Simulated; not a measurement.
CSiClCl (chair-type functionalised monolayer) was relaxed with 5 functionals, cell and atoms free, the symmetry of the start kept (meshes: PBE 12×12×1, r2SCAN 12×12×1, PBEsol 12×12×1, LDA 12×12×1, HSE06 6×6×1). (Calculated; spin-unpolarised; the phase may be known or hypothetical.)

The r2SCAN result:
```
C Si Cl
1.0
     3.25306    0.00000    0.00000
    -1.62653    2.81723    0.00000
     0.00000    0.00000   32.49107
C Si Cl
1 1 2
Direct
  0.33333 0.66667 0.31537
  0.66667 0.33333 0.29876
  0.33333 0.66667 0.37177
  0.66667 0.33333 0.23623
```
The sheet repeats along a and b alone.

In-plane lattice: a = 3.253 Å, b = 3.253 Å, γ = 120.0°; thickness between the outer nuclei 4.40 Å. C has 1 Cl at 1.83 Å and 3 Si at 1.95 Å; Si has 3 C at 1.95 Å and 1 Cl at 2.03 Å; Cl has 1 C at 1.83 Å; Cl has 1 Si at 2.03 Å.

Task: How does the cell change with LDA?

Result: a = 3.205 Å; the area differs by -2.9 % from r2SCAN's. C has 1 Cl at 1.81 Å and 3 Si at 1.93 Å; Si has 3 C at 1.93 Å and 1 Cl at 2.02 Å; Cl has 1 C at 1.81 Å (further sites aren't listed).

Task: What lattice does PBE give?

Result: a = 3.276 Å; the area differs by +1.4 % from r2SCAN's. C is surrounded by 1 Cl at 1.84 Å and 3 Si at 1.97 Å; Si is surrounded by 3 C at 1.97 Å and 1 Cl at 2.05 Å; Cl is surrounded by 1 C at 1.84 Å (further sites aren't listed).

Task: Held at the r2SCAN cell, what mean stress do LDA and PBE find, and does its sign point to their own minimum?

Result: Yes. LDA -2.61 N/m, and its relaxed area is -2.9 % from r2SCAN's; PBE +1.24 N/m, and its relaxed area is +1.4 % from r2SCAN's. Compression counts positive, so a positive stress asks for a larger cell.

Wall time of the runs with 4 atoms in the input: LDA single point, 3.6 s; PBE band structure, 5.5 s; LDA relaxation, 12 s; PBEsol relaxation, 12 s; PBE relaxation, 19 s; r2SCAN relaxation, 32 s; HSE06 relaxation, 2.8 min. They ran on 4 threads of Arm Neoverse V2. Launch command: `dft run input.yaml --threads 4 --pin off --max-ram 5529MiB --backend cpu --events-out ev --progress --plain --runs-dir out`. This isn't a like-for-like benchmark. The hosts were shared, and the program was a development build.
